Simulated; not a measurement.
Si started midway between two neighbours in wurtzite AlN, 97 atoms, charge −1

The calculation used DFT, PBEsol, PAW, plane waves.

Command:

```sh
dft run in.yaml --threads 8 --pin off --max-ram 118750MiB --runs-dir r --events-out ev --progress --plain --backend cuda --devices 0, --max-vram 170GiB
```

The input less its lattice and atoms (starting moments on atoms near the defect: 1 μB in all):

```yaml
crystal:
  symmetry: { detect: false }
kpoints:
  mp_grid: { grid: [1, 1, 1], shift: [0.25, 0.25, 0.25] }
hamiltonian:
  xc: pbesol
total_charge: -1
magnetization:
  spin_polarized: true
scf:
  occupations: { method: fermi_dirac, width: 0.01 }
relax:
  f_tol: 0.03
  max_steps: 80
  escape_saddle: false
  adjacent_minimum: "off"
output:
  forces: true
  eigenvalues: true
  populations: true
  charged_corrections: { epsilon: 8.5 }
```

Start:

```
Al N Si
1.0
     9.34145    0.00000    0.00000
     0.00000   10.78657    0.00000
     0.00000    0.00000    9.96706
Al N Si
48 48 1
Direct
  0.16573 0.08509 0.24656
  0.16691 0.08501 0.74666
  0.99516 0.33104 0.24897
  0.99728 0.33772 0.74680
  0.50032 0.08253 0.24971
  0.50135 0.08178 0.74838
  0.33447 0.33275 0.24852
  0.33376 0.33099 0.74954
  0.16781 0.58195 0.24955
  0.16494 0.58596 0.75258
  0.99878 0.83438 0.24973
  0.00338 0.83496 0.74936
  0.83439 0.08266 0.25137
  0.83529 0.08211 0.74566
  0.66483 0.33323 0.25024
  0.66824 0.33259 0.74769
  0.49611 0.58089 0.24753
  0.50011 0.58366 0.74894
  0.33301 0.83111 0.24912
  0.33398 0.83705 0.74931
  0.83530 0.58135 0.25017
  0.83418 0.58387 0.74767
  0.66839 0.83500 0.25104
  0.66444 0.83297 0.74978
  0.00102 0.16408 0.49709
  0.99942 0.16667 0.99717
  0.33371 0.16475 0.49419
  0.33412 0.16647 0.00188
  0.16675 0.41563 0.49781
  0.16469 0.41657 0.99726
  0.00137 0.66877 0.49523
  0.99466 0.66565 0.99907
  0.66294 0.16704 0.50151
  0.66331 0.16422 0.00145
  0.50174 0.33480 0.52226
  0.50131 0.41508 0.00204
  0.33507 0.66994 0.49439
  0.32658 0.66979 0.99767
  0.16683 0.91522 0.50115
  0.16910 0.91898 0.99562
  0.83463 0.41956 0.49495
  0.83475 0.41576 0.00052
  0.66596 0.67074 0.49698
  0.66660 0.66507 0.99951
  0.50010 0.91527 0.50023
  0.49997 0.91654 0.99793
  0.83357 0.91877 0.49768
  0.83434 0.91663 0.99818
  0.99680 0.16196 0.18939
  0.99610 0.16477 0.68901
  0.33246 0.16417 0.19211
  0.33524 0.16403 0.69019
  0.16856 0.41490 0.18813
  0.16610 0.41582 0.68805
  0.99983 0.66469 0.18788
  0.00363 0.67041 0.69088
  0.66577 0.16532 0.18771
  0.66392 0.16733 0.69124
  0.50284 0.41373 0.19043
  0.50111 0.41748 0.69026
  0.32969 0.66480 0.18804
  0.33515 0.66551 0.69085
  0.16846 0.91587 0.18773
  0.16712 0.91664 0.68939
  0.83555 0.41594 0.19166
  0.83299 0.41716 0.68591
  0.66968 0.66762 0.18961
  0.66541 0.66884 0.68591
  0.50132 0.91727 0.19321
  0.49910 0.91757 0.69157
  0.83284 0.91605 0.18839
  0.83207 0.91615 0.68529
  0.16646 0.08569 0.43990
  0.16401 0.08193 0.94098
  0.00157 0.33213 0.43976
  0.99932 0.33385 0.93741
  0.50186 0.08123 0.44034
  0.50016 0.08316 0.94137
  0.33328 0.33265 0.43684
  0.33291 0.33320 0.93991
  0.16781 0.58733 0.43730
  0.16580 0.58500 0.93886
  0.00117 0.83271 0.44124
  0.00194 0.83326 0.94233
  0.83228 0.08422 0.44011
  0.83649 0.08368 0.94055
  0.66511 0.33021 0.44073
  0.67012 0.33018 0.93945
  0.50335 0.66098 0.41008
  0.50311 0.57995 0.94003
  0.33373 0.83358 0.44121
  0.33277 0.83176 0.94101
  0.83460 0.58299 0.43849
  0.83277 0.58449 0.93694
  0.66841 0.83010 0.44076
  0.66871 0.83164 0.93988
  0.50189 0.50219 0.46892
```

Steps:

```json
{"step": "start", "energy less the first (eV)": "0.000", "largest force component (eV/Å)": "10.013"}
{"step": "1", "energy less the first (eV)": "-3.752", "largest force component (eV/Å)": "2.694"}
{"step": "2", "energy less the first (eV)": "-5.530", "largest force component (eV/Å)": "1.336"}
{"step": "3", "energy less the first (eV)": "-5.810", "largest force component (eV/Å)": "1.582"}
{"step": "4", "energy less the first (eV)": "-5.896", "largest force component (eV/Å)": "0.460"}
{"step": "5", "energy less the first (eV)": "-6.051", "largest force component (eV/Å)": "0.652"}
{"step": "6", "energy less the first (eV)": "-6.143", "largest force component (eV/Å)": "0.867"}
{"step": "7", "energy less the first (eV)": "-6.232", "largest force component (eV/Å)": "2.591"}
{"step": "8", "energy less the first (eV)": "-6.570", "largest force component (eV/Å)": "0.362"}
{"step": "9", "energy less the first (eV)": "-6.630", "largest force component (eV/Å)": "0.319"}
{"step": "10", "energy less the first (eV)": "-6.645", "largest force component (eV/Å)": "0.162"}
{"step": "11", "energy less the first (eV)": "-6.699", "largest force component (eV/Å)": "0.295"}
{"step": "12", "energy less the first (eV)": "-6.758", "largest force component (eV/Å)": "0.809"}
{"step": "13", "energy less the first (eV)": "-6.899", "largest force component (eV/Å)": "1.201"}
{"step": "14", "energy less the first (eV)": "-6.903", "largest force component (eV/Å)": "1.912"}
{"step": "15", "energy less the first (eV)": "-7.141", "largest force component (eV/Å)": "0.533"}
{"step": "16", "energy less the first (eV)": "-7.178", "largest force component (eV/Å)": "0.364"}
{"step": "17", "energy less the first (eV)": "-7.186", "largest force component (eV/Å)": "0.071"}
{"step": "18", "energy less the first (eV)": "-7.187", "largest force component (eV/Å)": "0.014"}
```

End:

```xyz
97
Lattice="9.3414 0.0000 0.0000 0.0000 10.7866 0.0000 0.0000 0.0000 9.9671" Properties=species:S:1:pos:R:3 pbc="T T T"
Al    1.5486    0.8966    2.4834
Al    1.5376    0.8913    7.4823
Al    0.0011    3.6074    2.5013
Al    0.0009    3.5801    7.4728
Al    4.6718    0.8726    2.4963
Al    4.6719    0.8730    7.4715
Al    3.1461    3.5919    2.4904
Al    3.0846    3.5519    7.4656
Al    1.6286    6.3000    2.4806
Al    1.4804    6.2395    7.5119
Al    0.0013    8.9679    2.4863
Al    0.0012    8.9563    7.4726
Al    7.7951    0.8967    2.4834
Al    7.8058    0.8915    7.4821
Al    6.1979    3.5924    2.4894
Al    6.2588    3.5523    7.4653
Al    4.6726    6.3730    1.7512
Al    4.6723    6.3598    7.2009
Al    3.0938    8.9632    2.4460
Al    3.0868    9.0620    7.4996
Al    7.7165    6.3004    2.4802
Al    7.8639    6.2403    7.5116
Al    6.2506    8.9635    2.4463
Al    6.2568    9.0616    7.4989
Al    0.0011    1.8145    4.9738
Al    0.0011    1.7972    0.0076
Al    3.0802    1.6439    4.9839
Al    3.1096    1.7806    0.0033
Al    1.5891    4.4626    4.9644
Al    1.5540    4.4682    0.0210
Al    0.0013    7.1512    4.9605
Al    0.0015    7.1607    0.0577
Al    6.2629    1.6451    4.9834
Al    6.2346    1.7807    0.0032
Al    4.6704    4.0560    5.0629
Al    4.6718    4.4267    9.8094
Al    2.9287    7.3542    5.1839
Al    3.0368    7.2323    9.7341
Al    1.5058    9.8927    4.9662
Al    1.5402    9.8909    0.0095
Al    7.7548    4.4634    4.9642
Al    7.7899    4.4688    0.0205
Al    6.4153    7.3531    5.1822
Al    6.3077    7.2328    9.7347
Al    4.6719    9.7638    4.9586
Al    4.6721    9.9048    0.0143
Al    7.8373    9.8929    4.9667
Al    7.8035    9.8906    0.0094
N     0.0012    1.8126    1.9021
N     0.0012    1.7991    6.8783
N     3.1158    1.7729    1.8983
N     3.1073    1.7461    6.8837
N     1.5736    4.4843    1.9218
N     1.5530    4.4687    6.8666
N     0.0019    7.1596    1.9511
N     0.0021    7.1730    6.8541
N     6.2281    1.7733    1.8984
N     6.2364    1.7466    6.8832
N     4.6720    4.4067    1.7149
N     4.6715    4.4187    6.9324
N     3.0055    7.2736    1.6467
N     2.9453    7.2562    7.1177
N     1.5350    9.8967    1.8945
N     1.5250    9.9019    6.8688
N     7.7706    4.4851    1.9212
N     7.7907    4.4698    6.8666
N     6.3392    7.2739    1.6470
N     6.3991    7.2558    7.1157
N     4.6723    9.8679    1.9086
N     4.6719    9.8663    6.8626
N     7.8093    9.8970    1.8943
N     7.8188    9.9020    6.8692
N     1.5032    0.8617    4.3769
N     1.5423    0.8943    9.3784
N     0.0006    3.6070    4.3926
N     0.0007    3.5772    9.3795
N     4.6716    0.8081    4.3993
N     4.6720    0.9065    9.3723
N     3.0370    3.3859    4.3979
N     3.0729    3.5556    9.3411
N     1.5774    6.2844    4.4114
N     1.4912    6.2295    9.3764
N     0.0009    8.9439    4.3883
N     0.0010    8.9544    9.3791
N     7.8396    0.8622    4.3771
N     7.8013    0.8941    9.3781
N     6.3052    3.3882    4.3973
N     6.2708    3.5558    9.3411
N     4.6719    6.9618    5.3642
N     4.6723    6.2941    9.3970
N     3.0333    9.0272    4.3524
N     3.1101    9.0787    9.3589
N     7.7678    6.2846    4.4102
N     7.8527    6.2307    9.3761
N     6.3099    9.0273    4.3529
N     6.2332    9.0786    9.3581
Si    4.6694    5.9648    3.9421
```

The run converged.

Time: 20 s of wall time on one NVIDIA GB200 with 8 processor threads, on a host shared with other runs; peak host memory 2 GiB.

**Question.** How much energy did the relaxation gain, and which atom moved most?

**Answer.** 7.19 eV in 18 steps, from a start with small random displacements (neighbours that lie too close to an added atom are first pushed off); atom 89 (N) moved 1.29 Å, the median atom 0.06 Å (drift of the whole cell removed).

The moment started at 1 μB and ended at 1.0 μB; no other spin state is shown. The program warned that the state may not be the lowest. The one k point has no symmetry partners, which can distort the end along one axis.
